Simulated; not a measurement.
Level of theory: DFT PBE, scalar-relativistic, plane waves, PAW. Settings: cutoff 420 eV, Γ-centred meshes spaced at most about 0.3 Å⁻¹, and about 0.25 Å⁻¹ or finer for metals (2π included), Gaussian smearing. No spin polarisation.

Temperature and zero-point effects are left out.

Two forms of Si4F were relaxed alike.

1. Space group P6/mmm (No. 191), hexagonal, a = 5.232 Å, c = 3.934 Å. Around Si on a site of symmetry 6/mmm lie 2 F at 1.97 Å; around Si on a site of symmetry mmm lie 2 F at 2.62 Å and 4 Si at 2.62 Å; around F lie 2 Si at 1.97 Å and 6 Si at 2.62 Å.

2. Space group P6/mmm (No. 191), hexagonal, a = 5.072 Å, c = 3.885 Å. Si on a site of symmetry mmm has 6 Si at 2.54 Å; Si on a site of symmetry 6/mmm is surrounded by 2 F at 1.94 Å and 6 Si at 2.54 Å; F is surrounded by 2 Si at 1.94 Å.

Task: Which arrangement of the elements on these sites is preferred, and by what margin?

Result: Cell 2 is lower, by 0.49 eV/atom. The two share one framework of sites and differ in which element sits where. Cell 1 has space group P6/mmm (No. 191), 18.7 Å³/atom and no gap on its mesh; cell 2 has space group P6/mmm (No. 191), 17.3 Å³/atom and no gap. Counting Si atoms around F (those within 1.25 times the shortest such distance or 1.15 times the sum of covalent radii), cell 1 and cell 2 both have F 2. Cell 2 holds Si–Si nets (shortest 2.54 Å); in cell 1 the shortest Si–Si distance is 2.62 Å, near bonding range too. Even the lower one lies +0.10 eV/atom against the reference forms of the elements (uncorrected), a margin that errors in the energy of the gaseous reference can exceed. Both come from invented guesses. Shaken at random and relaxed again, cell 2 falls into a cell with space group Pm (No. 6), 0.40 eV/atom lower and the lowest form computed, so it is a saddle point or a shallow minimum.

Weakly bound directions are ill-defined at this level, which has no dispersion term (P6/mmm at 18.7 Å³/atom), and this can change margins and order among such cells.
